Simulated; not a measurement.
A first try at a comparison of enthalpies under pressure of two structures of Ag, using the program's Python interface.

Script `run_transition.py`:
```python
import csv
import warnings

import dft as az
import numpy as np


def diamond(A, a):
    return (
        az.Lattice.fcc(a)
        .space_group(227, origin_choice=1)
        .atom(A, [0, 0, 0])
        .primitive()
    )


def sc(first, a):
    return (
        az.Lattice.cubic(a)
        .space_group(221)
        .atom(first, [0, 0, 0])
    )


def compute(name, crystal, pressure=0.0):
    calc = (
        crystal.calculation()
        .basis(510)
        .functional('pbesol')
        .kpoints(spacing=0.16)
        .occupations('fermi_dirac', width=0.05)
    )
    calc = calc.relax(force_tolerance=0.02, max_steps=30, cell=True, pressure=pressure)
    return calc.run()


def volume_per_atom(outcome):
    return abs(np.linalg.det(outcome.lattice.cell_ang)) / len(outcome.lattice.sites)

warnings.simplefilter('ignore')

phases = {}
phases['diamond'] = diamond('Ag', 5.62)
phases['sc'] = sc('Ag', 2.66)

pressures = [0, 20, 40, 60]
enthalpy, volume = {name: [] for name in phases}, {name: [] for name in phases}
for p in pressures:
    for name, crystal in phases.items():
        o = compute(name, crystal, pressure=p)
        volume[name].append(volume_per_atom(o))
        enthalpy[name].append(o.report['energy_sigma0_ev'] / len(o.lattice.sites) + p * volume[name][-1] / 16.021766)
gap = np.array(enthalpy['sc']) - np.array(enthalpy['diamond'])
rows = [(p, va, vb, 1000 * d) for p, va, vb, d in zip(pressures, volume['diamond'], volume['sc'], gap)]
with open('transition.csv', 'w', newline='') as handle:
    writer = csv.writer(handle)
    writer.writerow(['P (GPa)', 'V diamond (A^3/atom)', 'V sc (A^3/atom)', 'H(sc) - H(diamond) (meV/atom)'])
    writer.writerows([round(v, 4) if isinstance(v, float) else v for v in row] for row in rows)
print(open('transition.csv').read())
crossings = [p0 - g0 * (p1 - p0) / (g1 - g0) for p0, p1, g0, g1 in zip(pressures, pressures[1:], gap, gap[1:]) if g0 * g1 < 0]
print('crossing near', [round(float(p), 1) for p in crossings], 'GPa') if crossings else print('no crossing in this range')
```

```console
$ python run_transition.py
P (GPa),V diamond (A^3/atom),V sc (A^3/atom),H(sc) - H(diamond) (meV/atom)
0,27.5083,19.3522,-588.669
20,21.6003,16.6703,-6884.5876
40,19.2813,15.3006,-10839.4097
60,17.8492,14.3808,-14047.0636

no crossing in this range
```

The script ran to its end, but the result can't be trusted. Why?

The fault: 1 eV per cubic angstrom is 160.21766 GPa, and another factor was typed. Mended:

```diff
--- before
+++ after
@@ -51,3 +51,3 @@
         volume[name].append(volume_per_atom(o))
-        enthalpy[name].append(o.report['energy_sigma0_ev'] / len(o.lattice.sites) + p * volume[name][-1] / 16.021766)
+        enthalpy[name].append(o.report['energy_sigma0_ev'] / len(o.lattice.sites) + p * volume[name][-1] / 160.21766)
 gap = np.array(enthalpy['sc']) - np.array(enthalpy['diamond'])
```

With that change:

```console
$ python run_transition.py
P (GPa),V diamond (A^3/atom),V sc (A^3/atom),H(sc) - H(diamond) (meV/atom)
0,27.5083,19.3522,-588.669
20,21.6003,16.6703,-1345.8788
40,19.2813,15.3006,-1895.0374
60,17.8492,14.3808,-2357.2955

no crossing in this range
```

Notes:
- Total energies depend on the potentials; only differences at equal settings carry meaning.
- At a fixed pressure a relaxation lowers the enthalpy F + PV, while F alone can rise.
- Only these two structures are compared, at zero temperature and with their symmetry kept; either may be hypothetical, and another phase may be lower than both. Differences under 10 to 15 meV an atom lie within the error of mesh and functional.
- The cells are prototypes set up for this calculation and needn't exist.
- Finished in 2.1 min on 1 thread of Arm Neoverse V1, on a shared host, peak memory 0.49 GiB.
